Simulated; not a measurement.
# Be₂CoS₄: competing structures

Theory: DFT PBE, scalar-relativistic, plane waves, PAW. Settings: cutoff 420 eV, Γ-centred meshes spaced at most about 0.3 Å⁻¹, and about 0.25 Å⁻¹ or finer for metals (2π included), Gaussian smearing. Spin is collinear in cells that carry moments; the others ran without spin or lost their moments.

The zero of energy is the elements' standard structures at the same level; no fitted shifts are applied.

All energies are static (0 K, no zero-point motion). The comparison covers the computed candidates alone. No dispersion correction is applied, so the spacing and binding between layers, chains or molecules are poorly described (P-3m1), and this can change margins and order among such cells. In P-3m1, Cmmm an odd number of electrons in the primitive cell allows no gap without spin; a larger cell or a magnetic state could open one. A magnetic state wasn't ruled out in cells without spin, among them P-3m1, Cmmm. No Hubbard U is applied to the 3d shell of Co. The reference form of S is held partly by dispersion forces, which this level lacks. The magnetic state reached may not be the lowest.

Invented guesses were relaxed alike, and ends that match in structure, energy and magnetic state were merged. ΔE counts from the first row. Coordination counts S atoms around Be and Co (those within 1.25 times the shortest such distance or 1.15 times the sum of covalent radii).

| # | reached from | type and space group | atoms | Å³/atom | coordination | ΔE (meV/atom) | gap on mesh (eV) | moments |
| --- | --- | --- | --- | --- | --- | --- | --- | --- |
| 1 | CrGa2S4 type (P-3m1) | P-3m1 (No. 164) | 7 | 15.8 | Be 4, Co 6 | 0 | 0.00 | none |
| 2 | Li2FeBr4 type (Cmmm) | Cmmm (No. 65) | 7 | 14.2 | Be 6, Co 6 | 260 | 0.00 | none |
| 3 | Li2MnBr4 type (I4/mmm) | I4/mmm (No. 139) | 7 | 13.9 | Be 6, Co 6 | 401 | 0.00 | parallel, 0.9 μB |

The lowest: Space group P-3m1 (No. 164), trigonal, a = 3.427 Å, c = 10.891 Å. Be has 3 S at 2.04 Å and 1 S at 2.22 Å; Co has 6 S at 2.27 Å; S on its first site has 1 Be at 2.22 Å and 3 Co at 2.27 Å; S on its second site has 3 Be at 2.04 Å. Its energy over the elements is −0.65 eV/atom. Whether it is stable depends on the other phases of the system, which aren't compared here. An observed structure of this formula, if there is one, may be missing.

```yaml
crystal:
  lattice:
    - [3.42660, 0.00000, 0.00000]
    - [-1.71330, 2.96753, 0.00000]
    - [0.00000, 0.00000, 10.89083]
  atoms:
    - { symbol: Be, position: [0.66667, 0.33333, 0.69509] }
    - { symbol: Be, position: [0.33333, 0.66667, 0.30491] }
    - { symbol: Co, position: [0.00000, 0.00000, 0.00000] }
    - { symbol: S, position: [0.66667, 0.33333, 0.89848] }
    - { symbol: S, position: [0.33333, 0.66667, 0.10153] }
    - { symbol: S, position: [0.66667, 0.33333, 0.34870] }
    - { symbol: S, position: [0.33333, 0.66667, 0.65130] }
```

The second: Space group Cmmm (No. 65), orthorhombic, a = 6.579 Å, b = 9.130 Å, c = 3.301 Å. Be has 6 S at 2.29–2.33 Å; Co has 6 S at 2.24–2.25 Å; S on a site of symmetry 2mm is surrounded by 2 Co at 2.24 Å and 2 Be at 2.29 Å; S on a site of symmetry m2m has 1 Co at 2.25 Å and 4 Be at 2.33 Å. Counting S atoms around Be and Co, the first has Be 4, Co 6 and the second has Be 6, Co 6. Cells relaxed within their symmetry can be saddle points. Some candidate types were left out of the draw beforehand, so a known form may be missing.
